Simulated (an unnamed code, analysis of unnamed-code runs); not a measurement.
# Reproducing a measured charge-transition level: Mn on the Ga site in GaP

How near does this set-up come to the measured charge-transition level? Subject: Mn on the Ga site in GaP. Set-up: PBE, 64-site cell, PBE lattice, 420 eV, k: the single point 1/4 1/4 1/4 then 2x2x2 shifted 0.5 0.5 0.5. The model is a cell of 64 host atoms with 1 Ga taken out and 1 Mn put in. The level is the Fermi energy at which two charge states have equal formation energy, after a correction for the images of the charge. A local or semilocal functional is the cheapest first rung.

**The experiment.** (0/-1) level above the valence-band top: 0.4 eV, by temperature-dependent Hall effect (quoted in “Electronic structure of transition-atom impurities in GaP”, 1985, V. A. Singh and Alex Zunger, quoting earlier work (1976)).

Calculated with the unnamed code; plane-wave PAW DFT, PBE; relaxation of all atoms of a defect supercell.

## 1. Starting point

The cell holds 64 atoms: 31 Ga, 32 P and 1 Mn. Cell: a = 11.010 Å, b = 11.010 Å, c = 11.010 Å, α = 90.0°, β = 90.0°, γ = 90.0°. It derives from GaP (space group F-43m). Nearest the centre at fractional (0.500, 0.500, 0.500): Mn57 at 0.00 Å, P23 at 2.38 Å, P61 at 2.38 Å, P16 at 2.38 Å, P38 at 2.38 Å, Ga50 at 3.89 Å, Ga28 at 3.89 Å, Ga12 at 3.89 Å.

The host's primitive cell comes from a first run (plane-wave PAW DFT, PBE; relaxation of the host's cell and atoms): vectors of 3.893, 3.893 and 3.893 Å. That is 20.86 Å³ an atom, 3.0 % over the diffraction cell's volume. The supercell is built on it.

## 2. Relaxation, charge 0

Every later number rests on the structure around the defect, so the atoms are relaxed at the host's lattice first.

relax0/input.yaml

```yaml
relax:
  f_tol: 0.02
  max_steps: 80
  random_displacement: { amplitude: 0.05, seed: 886 }
crystal:
  lattice:
    - [11.01025696, 0.0, 0.0]
    - [0.0, 0.0, -11.01025696]
    - [0.0, 11.01025696, 0.0]
  atoms:
    - { symbol: Ga, position: [0.0, 0.0, 0.0] }
    - { symbol: Ga, position: [0.0, 0.25, 0.25] }
    - { symbol: Ga, position: [0.25, 0.0, 0.25] }
    - { symbol: Ga, position: [0.25, 0.25, 0.0] }
    - { symbol: P, position: [0.125, 0.125, 0.125] }
    - { symbol: P, position: [0.125, 0.375, 0.375] }
    - { symbol: P, position: [0.375, 0.125, 0.375] }
    - { symbol: P, position: [0.375, 0.375, 0.125] }
    - { symbol: Ga, position: [0.0, 0.0, 0.5] }
    - { symbol: Ga, position: [0.0, 0.25, 0.75] }
    - { symbol: Ga, position: [0.25, 0.0, 0.75] }
    - { symbol: Ga, position: [0.25, 0.25, 0.5] }
    - { symbol: P, position: [0.125, 0.125, 0.625] }
    - { symbol: P, position: [0.125, 0.375, 0.875] }
    - { symbol: P, position: [0.375, 0.125, 0.875] }
    - { symbol: P, position: [0.375, 0.375, 0.625] }
    - { symbol: Ga, position: [0.0, 0.5, 0.0] }
    - { symbol: Ga, position: [0.0, 0.75, 0.25] }
    - { symbol: Ga, position: [0.25, 0.5, 0.25] }
    - { symbol: Ga, position: [0.25, 0.75, 0.0] }
    - { symbol: P, position: [0.125, 0.625, 0.125] }
    - { symbol: P, position: [0.125, 0.875, 0.375] }
    - { symbol: P, position: [0.375, 0.625, 0.375] }
    - { symbol: P, position: [0.375, 0.875, 0.125] }
    - { symbol: Ga, position: [0.0, 0.5, 0.5] }
    - { symbol: Ga, position: [0.0, 0.75, 0.75] }
    - { symbol: Ga, position: [0.25, 0.5, 0.75] }
    - { symbol: Ga, position: [0.25, 0.75, 0.5] }
    - { symbol: P, position: [0.125, 0.625, 0.625] }
    - { symbol: P, position: [0.125, 0.875, 0.875] }
    - { symbol: P, position: [0.375, 0.625, 0.875] }
    - { symbol: P, position: [0.375, 0.875, 0.625] }
    - { symbol: Ga, position: [0.5, 0.0, 0.0] }
    - { symbol: Ga, position: [0.5, 0.25, 0.25] }
    - { symbol: Ga, position: [0.75, 0.0, 0.25] }
    - { symbol: Ga, position: [0.75, 0.25, 0.0] }
    - { symbol: P, position: [0.625, 0.125, 0.125] }
    - { symbol: P, position: [0.625, 0.375, 0.375] }
    - { symbol: P, position: [0.875, 0.125, 0.375] }
    - { symbol: P, position: [0.875, 0.375, 0.125] }
    - { symbol: Ga, position: [0.5, 0.0, 0.5] }
    - { symbol: Ga, position: [0.5, 0.25, 0.75] }
    - { symbol: Ga, position: [0.75, 0.0, 0.75] }
    - { symbol: Ga, position: [0.75, 0.25, 0.5] }
    - { symbol: P, position: [0.625, 0.125, 0.625] }
    - { symbol: P, position: [0.625, 0.375, 0.875] }
    - { symbol: P, position: [0.875, 0.125, 0.875] }
    - { symbol: P, position: [0.875, 0.375, 0.625] }
    - { symbol: Ga, position: [0.5, 0.5, 0.0] }
    - { symbol: Ga, position: [0.5, 0.75, 0.25] }
    - { symbol: Ga, position: [0.75, 0.5, 0.25] }
    - { symbol: Ga, position: [0.75, 0.75, 0.0] }
    - { symbol: P, position: [0.625, 0.625, 0.125] }
    - { symbol: P, position: [0.625, 0.875, 0.375] }
    - { symbol: P, position: [0.875, 0.625, 0.375] }
    - { symbol: P, position: [0.875, 0.875, 0.125] }
    - { symbol: Mn, position: [0.5, 0.5, 0.5], spin: 4.0 }
    - { symbol: Ga, position: [0.5, 0.75, 0.75] }
    - { symbol: Ga, position: [0.75, 0.5, 0.75] }
    - { symbol: Ga, position: [0.75, 0.75, 0.5] }
    - { symbol: P, position: [0.625, 0.625, 0.625] }
    - { symbol: P, position: [0.625, 0.875, 0.875] }
    - { symbol: P, position: [0.875, 0.625, 0.875] }
    - { symbol: P, position: [0.875, 0.875, 0.625] }
  host:
    repeats: [2, 2, 2]
    atoms:
      - { symbol: Ga, position: [0.0, 0.0, 0.0] }
      - { symbol: Ga, position: [0.0, 0.5, 0.5] }
      # ... 6 more atoms of the perfect host
basis:
  ecutwfc: 420
  xc_grid: 2
hamiltonian:
  xc: pbe
kpoints:
  mp_grid: { grid: [1, 1, 1], shift: [0.25, 0.25, 0.25] }
magnetization:
  spin_polarized: true
  initial_magnetization: 4
  spin_locking: { lock_magnetization: hard }
scf:
  occupations: { method: fermi_dirac, width: 0.01 }
  max_iter: 120
output:
  forces: true
  charged_corrections:
    epsilon: 10.62
    static_epsilon: 12.85
    defect_position: [0.5, 0.5, 0.5]
checkpoint:
  write: "../relax0.run"
  compress: false
  write_wavefunctions: true
  write_every: 100000
```

The run is started by

```sh
> dft run input.yaml --threads 4 --pin off --max-ram 14131MiB --backend cpu --events-out ev --progress --plain --runs-dir out
```

Numbers of over 12 decimals in the logs are rounded to 6 here.

What it wrote:

```text
[... repeated set-up lines and file paths are left out, and long positions are rounded to six places ...]
Engine: dft, aarch64-unknown-linux-gnu
Pseudopotentials: kind: paw
Pseudopotential: Ga, paw, valence charge 13, recommended cutoff 420 eV (normal), Ga.paw
Pseudopotential: P, paw, valence charge 5, recommended cutoff 420 eV (normal), P.paw
Pseudopotential: Mn, paw, valence charge 15, recommended cutoff 420 eV (normal), Mn.paw
Functional definition: PBE
  parameter kappa = 0.804
  parameter beta = 0.066725
  exchange = pbe_x(kappa = kappa, mu = beta*pi^2/3)
  correlation = pbe_c(beta = beta)
Crystal: 64 atoms, lattice volume = 1334.727 Å³
Basis set: ecut = 420 eV, 26001 PW (Γ), exchange–correlation on 150×150×150 points (8 copies of the dense FFT grid, shifted against one another)
Bands: 355, of which v1, the nominal top of the filled ones, is band 289 counted from 1 (288 counted from 0)
Symmetry: 1 space group operations
k-points: 1
Non-local potential: Ga, projectors of the file, l = 0: 2, l = 1: 2, l = 2: 3, l = 3: 1
Non-local potential: P, projectors of the file, l = 0: 2, l = 1: 2, l = 2: 2
Non-local potential: Mn, projectors of the file, l = 0: 3, l = 1: 2, l = 2: 3, l = 3: 1
PAW form: soft (Blöchl's): semilocal exchange-correlation on the pseudo side does not see the compensation charge
PAW one-centre angular grid: Ga, 590 points (default); XC on 64 Gauss nodes
PAW one-centre angular grid: P, 110 points (default); XC on 64 Gauss nodes
PAW one-centre angular grid: Mn, 590 points (default); XC on 64 Gauss nodes
Initial density: superposition of atomic densities (chi_scale 0.1, normalization cell, long waves kept (reshape's long-wave potential 0.21 eV rms))
Starting moments: Σ|m| = 4 μB on 1 of 64 sites
Initial wavefunctions: pseudopotential atomic-orbital guess
Functional: x = pbe(κ = 0.804, μ = 0.219515), c = pbe(β = 0.066725)
SCF iter   1: F=—  HF=-145388.243777 eV  |F-HF|=—  |Δ(HF+E_count)|=         —  Δρ=2.55e-2 (↑2.55e-2 ↓2.38e-2)  dr2=5.09e1  dr2_m=1.09e-1  M=4.000 μB ∫|m|=5.051 μB  β_m=0.30  ethr=3.10e-3  ⟨swp⟩=7.5  Hψ=2892  notcnv=0
preconditioner: auto → Resta (q_TF=auto, 2.373 Å⁻¹)  ε∞=4.5  [insulator: Δε(μ)=0.072 eV  Ē_g=13.015 eV  σ=0.010 eV  W_gap=0.95  n_scr=304 (ndim 8)  ℏωp=24.3 eV  f_vac=0.000  D(μ)=5.15/eV (n_scr^D=18)  ε∞_Penn≈4.5]
spin=Collinear: Resta preconditioning applied to the charge; magnetization (m = ρ↑ − ρ↓) channel mixes plain (no charge-response kernel on spin).
SCF iter   2: F=—  HF=-145382.631659 eV  |F-HF|=—  |Δ(HF+E_count)|=    5.61e0  Δρ=1.63e-2 (↑1.60e-2 ↓1.63e-2)  dr2=1.62e1  dr2_m=3.99e-2  M=4.000 μB ∫|m|=4.780 μB  β_m=0.45  ethr=3.10e-3  ⟨swp⟩=3.0  Hψ=1415  notcnv=0  defer=122
SCF iter   3: F=—  HF=-145379.576036 eV  |F-HF|=—  |Δ(HF+E_count)|=    3.06e0  Δρ=8.34e-3 (↑8.34e-3 ↓7.61e-3)  dr2=3.60e0  dr2_m=1.61e-2  M=4.000 μB ∫|m|=4.809 μB  β_m=0.48  ethr=2.80e-3  ⟨swp⟩=2.5  Hψ=1355  notcnv=0  defer=122
SCF iter   4: F=—  HF=-145379.301587 eV  |F-HF|=—  |Δ(HF+E_count)|=   2.74e-1  Δρ=3.44e-3 (↑3.44e-3 ↓2.31e-3)  dr2=3.98e-1  dr2_m=1.73e-2  M=4.000 μB ∫|m|=4.737 μB  β_m=0.56  ethr=6.22e-4  ⟨swp⟩=3.5  Hψ=1307  notcnv=0  defer=122
SCF iter   5: F=—  HF=-145379.361018 eV  |F-HF|=—  |Δ(HF+E_count)|=   5.94e-2  Δρ=9.95e-4 (↑9.95e-4 ↓9.30e-4)  dr2=6.76e-2  dr2_m=6.21e-4  M=4.000 μB ∫|m|=4.773 μB  β_m=0.58  ethr=6.88e-5  ⟨swp⟩=3.5  Hψ=1414  notcnv=0  defer=121
SCF iter   6: F=—  HF=-145379.384710 eV  |F-HF|=—  |Δ(HF+E_count)|=         —  Δρ=4.13e-4 (↑4.13e-4 ↓3.64e-4)  dr2=9.66e-3  dr2_m=8.97e-5  M=4.000 μB ∫|m|=4.750 μB  β_m=0.58  ethr=1.17e-5  ⟨swp⟩=2.0  Hψ=1219  notcnv=0  defer=121
SCF iter   7: F=—  HF=-145379.392231 eV  |F-HF|=—  |Δ(HF+E_count)|=   7.52e-3  Δρ=2.26e-4 (↑2.26e-4 ↓2.20e-4)  dr2=2.68e-3  dr2_m=2.12e-5  M=4.000 μB ∫|m|=4.755 μB  β_m=0.79  ethr=1.67e-6  ⟨swp⟩=2.0  Hψ=899  notcnv=0  defer=121
SCF iter   8: F=—  HF=-145379.396831 eV  |F-HF|=—  |Δ(HF+E_count)|=   4.60e-3  Δρ=7.74e-5 (↑7.74e-5 ↓6.42e-5)  dr2=3.30e-4  dr2_m=6.01e-6  M=4.000 μB ∫|m|=4.755 μB  β_m=0.76  ethr=4.63e-7  ⟨swp⟩=2.0  Hψ=1295  notcnv=0  defer=121
SCF iter   9: F=—  HF=-145379.396950 eV  |F-HF|=—  |Δ(HF+E_count)|=   1.19e-4  Δρ=3.48e-5 (↑3.48e-5 ↓2.56e-5)  dr2=4.56e-5  dr2_m=3.00e-6  M=4.000 μB ∫|m|=4.756 μB  β_m=0.74  ethr=5.72e-8  ⟨swp⟩=2.5  Hψ=1295  notcnv=0  defer=121
SCF iter  10: F=—  HF=-145379.396956 eV  |F-HF|=—  |Δ(HF+E_count)|=   6.57e-6  Δρ=1.68e-5 (↑1.68e-5 ↓6.90e-6)  dr2=6.47e-6  dr2_m=5.60e-7  M=4.000 μB ∫|m|=4.755 μB  β_m=0.73  ethr=7.88e-9  ⟨swp⟩=2.0  Hψ=1289  notcnv=0  defer=121
SCF iter  11: F=-145379.396951 eV  HF=-145379.396959 eV  |F-HF|=7.42e-6  |Δ(HF+E_count)|=   2.37e-6  Δρ=1.18e-5 (↑1.18e-5 ↓1.01e-5)  dr2=8.53e-6  dr2_m=3.83e-8  M=4.000 μB ∫|m|=4.755 μB  ethr=1.12e-9  ⟨swp⟩=2.5  Hψ=2410  notcnv=0
SCF 1 converged in 11 iterations: F = -145379.396951 eV  dr2 = 8.53e-6
  greatest PAW one-centre occupation: 1.002 electrons in one spin orbital (limit 2), on the Mn atom at site 56 (counted from 0), in its partial waves of l = 1
relax step   1: F+E_penalty+E_count = -145379.39695140 eV  Δ(F+E_penalty+E_count) = +0.000e0 eV  max|allowed force component| = 8.064e-1 eV/Å  Δτ_max = 0.0000 Å  (11 SCF iters, dr2 threshold 1.00e-5 eV, accepted)
[... the SCF cycles and remarks between the steps are left out from here to the last step ...]
relax step   2: F+E_penalty+E_count = -145380.17245952 eV  Δ(F+E_penalty+E_count) = -7.755e-1 eV  max|allowed force component| = 2.992e-1 eV/Å  Δτ_max = 0.0814 Å  (7 SCF iters, dr2 threshold 4.06e-5 eV, accepted)
relax step   3: F+E_penalty+E_count = -145380.22324746 eV  Δ(F+E_penalty+E_count) = -5.079e-2 eV  max|allowed force component| = 3.084e-1 eV/Å  Δτ_max = 0.1022 Å  (7 SCF iters, dr2 threshold 5.60e-6 eV, accepted)
relax step   4: F+E_penalty+E_count = -145380.26991888 eV  Δ(F+E_penalty+E_count) = -4.667e-2 eV  max|allowed force component| = 5.086e-2 eV/Å  Δτ_max = 0.0870 Å  (7 SCF iters, dr2 threshold 1.31e-5 eV, accepted)
relax step   5: F+E_penalty+E_count = -145380.27216463 eV  Δ(F+E_penalty+E_count) = -2.246e-3 eV  max|allowed force component| = 1.393e-2 eV/Å  Δτ_max = 0.0081 Å  (8 SCF iters, accepted)
relax step   6: F+E_penalty+E_count = -145380.27241862 eV  Δ(F+E_penalty+E_count) = -2.540e-4 eV  max|allowed force component| = 1.093e-2 eV/Å  Δτ_max = 0.0028 Å  (6 SCF iters, accepted)
relax step   7: F+E_penalty+E_count = -145380.27256311 eV  Δ(F+E_penalty+E_count) = -1.445e-4 eV  max|allowed force component| = 1.232e-2 eV/Å  Δτ_max = 0.0043 Å  (6 SCF iters, accepted)
SCF iter   1: F=—  HF=-145380.273867 eV  |F-HF|=—  |Δ(HF+E_count)|=         —  Δρ=4.30e-4 (↑4.30e-4 ↓1.74e-4)  dr2=2.74e-3  dr2_m=6.09e-4  M=4.000 μB ∫|m|=4.764 μB  β_m=0.65  ethr=4.09e-6  ⟨swp⟩=5.5  Hψ=1669  notcnv=0  defer=121
SCF iter   2: F=—  HF=-145380.272736 eV  |F-HF|=—  |Δ(HF+E_count)|=   1.13e-3  Δρ=1.01e-4 (↑1.01e-4 ↓7.14e-5)  dr2=2.52e-4  dr2_m=2.99e-5  M=4.000 μB ∫|m|=4.764 μB  β_m=0.53  ethr=4.74e-7  ⟨swp⟩=2.0  Hψ=1400  notcnv=0  defer=121
SCF iter   3: F=—  HF=-145380.272736 eV  |F-HF|=—  |Δ(HF+E_count)|=   4.61e-7  Δρ=8.62e-5 (↑8.62e-5 ↓3.68e-5)  dr2=9.12e-5  dr2_m=2.66e-5  M=4.000 μB ∫|m|=4.764 μB  β_m=0.76  ethr=4.35e-8  ⟨swp⟩=2.5  Hψ=1072  notcnv=0  defer=121
SCF iter   4: F=—  HF=-145380.272753 eV  |F-HF|=—  |Δ(HF+E_count)|=   1.66e-5  Δρ=1.44e-5 (↑1.44e-5 ↓8.06e-6)  dr2=3.90e-6  dr2_m=7.74e-7  M=4.000 μB ∫|m|=4.764 μB  β_m=0.80  ethr=1.58e-8  ⟨swp⟩=2.0  Hψ=1288  notcnv=0  defer=121
SCF iter   5: F=—  HF=-145380.272754 eV  |F-HF|=—  |Δ(HF+E_count)|=   1.22e-6  Δρ=5.88e-6 (↑5.88e-6 ↓4.55e-6)  dr2=9.40e-7  dr2_m=1.06e-7  M=4.000 μB ∫|m|=4.764 μB  β_m=0.77  ethr=6.75e-10  ⟨swp⟩=3.0  Hψ=1358  notcnv=0  defer=121
SCF iter   6: F=—  HF=-145380.272754 eV  |F-HF|=—  |Δ(HF+E_count)|=   9.62e-8  Δρ=1.89e-6 (↑1.88e-6 ↓1.89e-6)  dr2=1.94e-7  dr2_m=8.24e-9  M=4.000 μB ∫|m|=4.764 μB  β_m=0.76  ethr=1.63e-10  ⟨swp⟩=2.5  Hψ=1288  notcnv=0  defer=121
SCF iter   7: F=-145380.272754 eV  HF=-145380.272754 eV  |F-HF|=4.66e-9  |Δ(HF+E_count)|=  7.57e-10  Δρ=5.79e-7 (↑5.79e-7 ↓5.05e-7)  dr2=2.11e-8  dr2_m=4.75e-10  M=4.000 μB ∫|m|=4.764 μB  ethr=1.73e-11  ⟨swp⟩=4.0  Hψ=2016  notcnv=0
SCF 8 converged in 7 iterations: F = -145380.272754 eV  dr2 = 2.11e-8
relax step   8: F+E_penalty+E_count = -145380.27275412 eV  Δ(F+E_penalty+E_count) = -1.910e-4 eV  max|allowed force component| = 1.223e-2 eV/Å  Δτ_max = 0.0098 Å  (7 SCF iters, accepted)
NSCF: frozen V_eff on 1 k-points
the band table was solved once a step of the walk had ended and its energy, with any forces and stress, was formed, with the checks that follow a solve (2671 applications of the Hamiltonian). They found nothing against the state; [...]
SCF converged after 7 iterations
Stability checked in part: among states of this total moment the steps that led to this state did not find it unstable. No probe was made; neither looks for a lower state of another moment (fixed_total_moment; see scf.lower_state_search)
Magnetization: 4.0000 μB (291.0000 up, 287.0000 down)
Absolute magnetization: 4.7617 μB (∫|ρ↑−ρ↓|, with the PAW one-centre terms)
Spin contamination: 0.3070 ħ² per cell (⟨S²⟩ above its minimum at these occupations)
Per-site moments (μB) at R_I (Å): [(-0.000477663, 0.981927), (0.000713631, 0.981129), (0.000674806, 0.981100), [... 61 left out ...]
Free energy (F): -145380.272754 eV
Harris-Foulkes:  -145380.272754 eV  (|F-HF|=4.66e-9)
Internal energy: -145380.272019 eV  (E = F + TS)
E sigma→0 (E₀):  -145380.272386 eV
Entropy (-TS):   -0.000736 eV (-0.011 meV/atom)
Fermi energy:    6.967100 (↑ 6.967100, ↓ 7.143491) eV
--- Per-component energies (eV) ---
  E_band       = -2320.685797
  E_kinetic    = 6115.499452
  E_local      = -71599.660174  (includes V_loc(G=0)·N_el)
  E_nonlocal   = 14502.793206
  E_hartree    = 32920.731723
  E_xc         = -4212.242689
  E_vxc        = -3873.392169  (∫ρ·V_xc dr)
  E_paw        = -81185.681921  (= ΣΔE_a)
  E_vpaw       = -13307.391440  (= ΣTr[D̂ρ^β])
  E_aug_tail   = -0.002681  (compensation charges beyond the density's cutoff)
  E_ewald      = -41921.708935
  E_smearing   = -0.000736  (= −TS)
  E_closure    = -0.000000  (closes the sum)
  Σ components = -145380.272754   (vs F -145380.272754, Δ=0.00e0)
--- Forces (eV/Å), atoms counted from 1 ---
  atom   1  Ga    -0.00278812     0.00307004     0.00060350
  atom   2  Ga    -0.00115832     0.00103787    -0.00166719
  [... 9 atoms left out ...]
  atom  12  Ga    -0.00236425     0.00070952    -0.00025173
  [... 3 atoms left out ...]
  atom  16  P      0.00594334     0.00509983     0.01213379
  [... 2 atoms left out ...]
  atom  19  Ga    -0.00068161     0.00226627     0.00202515
  [... 3 atoms left out ...]
  atom  23  P      0.01216683    -0.01222879    -0.00720932
  [... 4 atoms left out ...]
  atom  28  Ga    -0.00401430     0.00671036    -0.00222282
  [... 9 atoms left out ...]
  atom  38  P     -0.00837024     0.00374901    -0.00644673
  [... 3 atoms left out ...]
  atom  42  Ga    -0.00944323    -0.00439857    -0.00649708
  [... 1 atom left out ...]
  atom  44  Ga     0.00405942     0.00201008     0.00335813
  [... 12 atoms left out ...]
  atom  57  Mn     0.00153602    -0.00411436     0.00547891
  [... 3 atoms left out ...]
  atom  61  P      0.00330390    -0.00040247    -0.00253719
  [... 3 atoms left out ...]
  max |Σ_I F_I| component: 1.78e-6 eV/Å
--- Band table (eV) ---
  k-point 0 ↑: bands = ["-74.1364", "-42.9439", "-42.8579", "-42.8308", [... 347 left out ...] "11.6015", "11.6129", "11.6452", "11.6556"]
  k-point 0 ↓: bands = ["-70.3251", "-39.3353", "-39.1550", "-38.9330", [... 347 left out ...] "11.6258", "11.6368", "11.6870", "11.7001"]
--- Relaxed structure (8 steps of the walk, 8 accepted, 0 SCFs on fresh bases) ---
  F+E_penalty+E_count = -145380.27275412 eV   max|allowed force component| = 1.223e-2 eV/Å
  atoms:
    - { symbol: Ga, position: [0.000119, 0.000436, -0.000126] }
    - { symbol: Ga, position: [0.000255, 0.249953, 0.249400] }
    [... 9 atoms left out ...]
    - { symbol: Ga, position: [0.249265, 0.249790, 0.499291] }
    [... 3 atoms left out ...]
    - { symbol: P, position: [0.375062, 0.377086, 0.620467] }
    [... 2 atoms left out ...]
    - { symbol: Ga, position: [0.249636, 0.501370, 0.250609] }
    [... 3 atoms left out ...]
    - { symbol: P, position: [0.371782, 0.623950, 0.379438] }
    [... 4 atoms left out ...]
    - { symbol: Ga, position: [0.248310, 0.752253, 0.499983] }
    [... 9 atoms left out ...]
    - { symbol: P, position: [0.624472, 0.372784, 0.378354] }
    [... 3 atoms left out ...]
    - { symbol: Ga, position: [0.501804, 0.252129, 0.747453] }
    [... 1 atom left out ...]
    - { symbol: Ga, position: [0.752167, 0.248928, 0.499338] }
    [... 12 atoms left out ...]
    - { symbol: Mn, position: [0.499151, 0.499099, 0.496485] }
    [... 3 atoms left out ...]
    - { symbol: P, position: [0.621986, 0.622480, 0.622071] }
    [... 3 atoms left out ...]
```

It took 8.7 min on 4 threads of Arm Neoverse V1, shared host; peak memory 4.9 GiB; 34 min of CPU time.

Relaxation path:

```
step  energy less that of the first step (eV)  largest force component (eV/Å)
   1                                   0.0000                          0.8064
   2                                  -0.7755                          0.2992
   3                                  -0.8263                          0.3084
   4                                  -0.8730                          0.0509
   5                                  -0.8752                          0.0139
   6                                  -0.8755                          0.0109
   7                                  -0.8756                          0.0123
   8                                  -0.8758                          0.0122
```

The atoms that moved most (Å, from the sites as typed, ahead of the random displacement, the mean shift of all atoms taken out):

```
atom      dx      dy      dz  length
 P23  -0.034   0.050   0.014   0.062
 P61  -0.032  -0.031   0.030   0.054
 P16   0.002  -0.049  -0.020   0.053
 P38  -0.004   0.038   0.027   0.047
Mn57  -0.008  -0.037   0.012   0.040
Ga42   0.021  -0.027  -0.021   0.040
Ga50   0.002   0.031   0.016   0.035
Ga27   0.011  -0.019  -0.021   0.030
```

Neighbours of Mn57 at the end:

```
atom  distance (Å)
 P23         2.349
 P38         2.352
 P16         2.353
 P61         2.364
Ga50         3.842
Ga51         3.852
Ga34         3.852
Ga19         3.857
Ga42         3.877
Ga12         3.887
Ga27         3.892
Ga60         3.901
Ga59         3.909
Ga58         3.911
```

This step gave:

```yaml
free_energy: -145380.2728 eV
smearing_term_ts: 7.36e-4 eV
total_moment: 4 μB
integral_of_the_absolute_spin_density: 4.762 μB
spin_contamination: 0.3070
```

The relaxation ends 14 meV an atom lower than the displaced start, with a largest force component of 0.012 eV/Å.

(Part 1 of 2 ends here.)

[Logs are printed without paths, hosts, clocks, repeated set-up lines and the standing remarks that a program may print on its own settings, such as how far it seeks lower states.]

[Hosts, paths, dates, database ids (printed as entryN), source tags and the programs' standing remarks are cut or masked in the printed files.]

[For some hosts the program warned that the k-mesh of the response run may be too coarse for force constants and the static dielectric constant; such warnings are not shown here.]
